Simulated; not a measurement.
# Be2CdTe3: which arrangement of Be and Cd?

Level of theory: DFT PBE, scalar-relativistic, plane waves, PAW. Settings: cutoff 420 eV, Γ-centred meshes spaced at most about 0.3 Å⁻¹ (2π included), Gaussian smearing. No spin polarisation.

Temperature and zero-point effects are left out. Each row is a relaxed arrangement of Be and Cd on shared sites of the zinc blende type. The column n gives the unlike atoms among the 12 nearest shared sites, averaged over those sites; energies count from the lowest row.

| row | space group | source | atoms | n (of 12) | V (Å³/atom) | gap on mesh (eV) | ΔE (meV/atom) |
| --- | --- | --- | --- | --- | --- | --- | --- |
| 1 | P3m1 (No. 156) | invented | 6 | 4.00 | 26.85 | 1.52 | 53.0 |
| 2 | I-4m2 (No. 119) | invented | 6 | 5.33 | 26.74 | 1.81 | ? |
| 3 | Imm2 (No. 44) | invented | 6 | 6.67 | 26.51 | 1.76 | 0.0 |

The cell of row 2:

```
CELL_PARAMETERS angstrom
-2.08623 2.08623 9.21516
2.08623 -2.08623 9.21516
2.08623 2.08623 -9.21516
ATOMIC_POSITIONS crystal
Be 0.67521 0.67521 0.00000
Be 0.32479 0.32479 0.00000
Cd 0.00000 0.00000 0.00000
Te 0.39744 0.89744 0.50000
Te 0.10256 0.60256 0.50000
Te 0.75000 0.25000 0.50000
```

Question: Take rows 1 and 3 to fix a model with nearest pairs alone, and estimate the missing value.

Answer: The slope is (0.0 − 53.0)/(6.67 − 4.00) = -19.9 meV/atom for each unlike neighbour. At n = 5.33 that gives 53.0 + (-19.9) × (5.33 − 4.00) = 26.5 meV/atom. The computed value is 19.5 meV/atom, so the model is off by +7.0. For this one row the model comes near; strain from unlike sizes and farther pairs are left out.

Spin–orbit coupling, which can matter for Te, is left out. Kohn–Sham gaps at this level usually fall short of measured ones. The missing spin–orbit coupling can work the other way here. The lowest form computed is outside the table: Cmc2_1, 10 meV/atom below the lowest row. Only small cells were tried; in real samples the shared sites are often disordered. Some candidate types were left out of the draw beforehand, so a known form may be missing.
